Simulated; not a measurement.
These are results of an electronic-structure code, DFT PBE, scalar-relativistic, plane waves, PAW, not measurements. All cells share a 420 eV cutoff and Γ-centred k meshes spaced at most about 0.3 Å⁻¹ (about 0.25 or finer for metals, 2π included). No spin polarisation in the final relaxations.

All energies are static (0 K, no zero-point motion).

Compare these two cells of Hf₂NO, each relaxed at this level.

A.

```cif
data_structure
_symmetry_space_group_name_H-M 'R-3m:H'
_symmetry_Int_Tables_number 166
_cell_length_a 3.2533
_cell_length_b 3.2533
_cell_length_c 15.6547
_cell_angle_alpha 90.000
_cell_angle_beta 90.000
_cell_angle_gamma 120.000
_cell_volume 143.49
loop_
_atom_site_label
_atom_site_type_symbol
_atom_site_symmetry_multiplicity
_atom_site_Wyckoff_symbol
_atom_site_fract_x
_atom_site_fract_y
_atom_site_fract_z
_atom_site_occupancy
Hf1 Hf 6 c 0.33333 0.66667 0.92395 1
N1 N 3 a 0.00000 0.00000 0.00000 1
O1 O 3 b 0.66667 0.33333 0.83333 1
```

B.

```cif
data_structure
_symmetry_space_group_name_H-M 'P-4m2'
_symmetry_Int_Tables_number 115
_cell_length_a 3.4864
_cell_length_b 3.4864
_cell_length_c 4.9521
_cell_angle_alpha 90.000
_cell_angle_beta 90.000
_cell_angle_gamma 90.000
_cell_volume 60.19
loop_
_atom_site_label
_atom_site_type_symbol
_atom_site_symmetry_multiplicity
_atom_site_Wyckoff_symbol
_atom_site_fract_x
_atom_site_fract_y
_atom_site_fract_z
_atom_site_occupancy
Hf1 Hf 2 g 0.50000 0.00000 0.76187 1
N1 N 1 a 0.00000 0.00000 0.00000 1
O1 O 1 c 0.50000 0.50000 0.50000 1
```

**Question.** Which form is favoured at zero pressure, and by what margin per atom?

**Answer.** A is lower, by 115 meV/atom. A has N and O ordered on rock salt sites, space group R-3m (No. 166), 12.0 Å³/atom and no gap on its mesh; B has N and O ordered on zinc blende sites, space group P-4m2 (No. 115), 15.0 Å³/atom and no gap. Counting N or O atoms around Hf (for each partner element, those within 1.25 times its shortest distance or 1.15 times the sum of covalent radii, where it is the nearest in units of that sum or under 1.3), A has Hf 6 and B has Hf 4. The denser one is the lower, and pressure would at first widen the difference. In A, Hf is surrounded by 3 N at 2.22 Å, 3 O at 2.35 Å and 3 Hf at 3.03 Å; N is surrounded by 6 Hf at 2.22 Å; O has 6 Hf at 2.35 Å. In B, around Hf lie 2 N at 2.10 Å and 2 O at 2.17 Å; N is surrounded by 4 Hf at 2.10 Å; around O lie 4 Hf at 2.17 Å. Both come from invented guesses.

These runs have no spin–orbit coupling, which can matter for Hf. In R-3m, P-4m2 an odd number of electrons in the primitive cell allows no gap without spin; a larger cell or a magnetic state could open one. Cells relaxed within their symmetry can be saddle points.

Cost: of two of the runs behind this (PBE cell relaxation; inputs of 4 atoms), the shorter took 4 min of wall time and the longer 12 min, on one thread of Intel Xeon Platinum 8259CL (Skylake/Cascade Lake). Launch command: `dft run input.yaml --threads 1 --pin off --max-ram 2560MiB --backend cpu --events-out ev --progress --plain --runs-dir out`. The hosts were shared with other jobs. The program was a development build.
